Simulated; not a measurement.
Runs of the program on HfC. It takes space group Imm2 (No. 44, orthorhombic). Conventional cell: a = 2.793 Å, b = 4.994 Å, c = 3.695 Å, α = 90.00°, β = 90.00°, γ = 90.00°. Hf (site symmetry mm2) has 2 C at 1.80 Å as nearest neighbours. C (site symmetry mm2) has 2 Hf at 1.80 Å as nearest neighbours. The cell was built by a generator and needn't be a form met in nature.

| task | level | spin | cell | k mesh | cutoff (eV) | points for each segment of the path | gap on the mesh (eV) | pressure (GPa) | relaxed volume (Å³/atom) | largest force (eV/Å) |
| --- | --- | --- | --- | --- | --- | --- | --- | --- | --- | --- |
| band structure | BLYP | off | as given | 12 × 12 × 12 | 420 | 14 | 0.42 | 73.5 | - | 11.45 |
| band structure | r2SCAN | off | as given | 12 × 12 × 12 | 500 | 14 | 0.60 | 64.4 | - | 11.27 |
| relaxation of cell and atoms | BLYP | off | relaxed | 12 × 12 × 12 | 420 | - | none | 0.0 | (a) | - |
| relaxation of cell and atoms | revPBE | off | relaxed | 12 × 12 × 12 | 420 | - | none | 0.0 | 12.74 | - |
| band structure | LDA | SOC, no magnetisation | as given | 9 × 9 × 9 | 420 | 14 | 0.32 | 53.7 | - | 10.89 |
| relaxation of cell and atoms | LDA | off | relaxed | 12 × 12 × 12 | 420 | - | none | 0.0 | 11.95 | - |
| relaxation of cell and atoms | PBEsol | off | relaxed | 12 × 12 × 12 | 420 | - | none | 0.0 | 12.22 | - |
| band structure | PBEsol | off | as given | 12 × 12 × 12 | 420 | 14 | 0.33 | 60.0 | - | 11.27 |
| band structure | r2SCAN | SOC, no magnetisation | as given | 9 × 9 × 9 | 500 | 14 | 0.59 | 63.6 | - | 11.27 |

Alike in all rows: potentials or basis built-in PAW; smearing fermi-dirac 0.05 eV.

Question: Fill in the values left out.

Answer: (a) 12.98.

Caveats: the PAW data sets come from PBE, with cores solved anew for the run's functional, which leaves a small shift of forces and pressure; the pressure on the cell as given is tens of GPa (some runs); forces of over 1 eV/Å show positions far from the minimum, so gaps and moduli don't describe the material at rest (some runs); the plane-wave basis is chosen anew once the cell has moved, so the energies of steps on either side of that aren't comparable (some runs); spin-orbit coupling is left out, which moves the levels of the heavy elements (some runs); the k mesh misses the band edges, so the gap on the mesh is wider than the one along the path (some runs).

A k mesh can miss the band edges, and rows without SOC leave out spin-orbit coupling on Hf.

A gap of «none» marks a metal or a gap under the smearing width.

Runs at the PBE level aren't shown here.

Run times: 9 timed runs behind this (inputs of 2 atoms) took 13 s to 1.7 min of wall time each (median 61 s), on 2 threads of Intel Xeon at 2.7 GHz. Of these: PBEsol band structure, 13 s; r2SCAN band structure, 20 s; LDA band structure with spin-orbit coupling, 26 s; PBEsol cell relaxation, 86 s; LDA cell relaxation, 95 s; BLYP cell relaxation, 1.7 min. Launch command: `dft run input.yaml --threads 2 --pin off --max-ram 5632MiB --backend cpu --events-out ev --progress --plain --runs-dir out`. This isn't a like-for-like benchmark. The hosts were shared, and the program was a development build.
